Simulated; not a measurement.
## How far is this Na₃P from the hull?

These are results of DFT PBE, scalar-relativistic, plane waves, PAW, not measurements. All cells share a 420 eV cutoff and Γ-centred k meshes spaced at most about 0.3 Å⁻¹ (2π included). No spin polarisation.

Energies over the elements count from the elements' standard structures at the same level, with no fitted energy shifts. The references include black phosphorus.

These are static total energies at zero pressure. The reference form of P is held partly by dispersion forces, which this level lacks.

The competitors are the elements and 6 reference phases of this chemical system (from databases or known types: Na3P, Na3P11, NaP, NaP15, NaP5, NaP7), relaxed at the same level; other known phases may be missing.

The candidate was reached from: Mn3Re type (Fm-3m).

```
CELL_PARAMETERS angstrom
0.00000 3.49622 3.49622
3.49622 0.00000 3.49622
3.49622 3.49622 0.00000
ATOMIC_POSITIONS crystal
Na 0.25000 0.25000 0.25000
Na 0.75000 0.75000 0.75000
Na 0.50000 0.50000 0.50000
P 0.00000 0.00000 0.00000
```

Question: Where does it stand against these competitors?

Answer: Not the lowest form: another structure of the same formula lies lower. Its formation energy is -0.302 eV/atom. The lowest competing phase at this composition is this:

| phase | space group | source | share of atoms | ΔE_f (eV/atom) |
| --- | --- | --- | --- | --- |
| Na3P | P6_3/mmc (No. 194) | Materials Project | 1.0000 | -0.357 |

The candidate lies 55 meV/atom above this phase (56 meV/atom from unrounded values). The candidate matches no cell in the subsets of the Crystallography Open Database and the Materials Project at hand. It is metastable at best. Whether it is a true minimum wasn't tested by phonons. It has the BiF3 (D0_3) type.
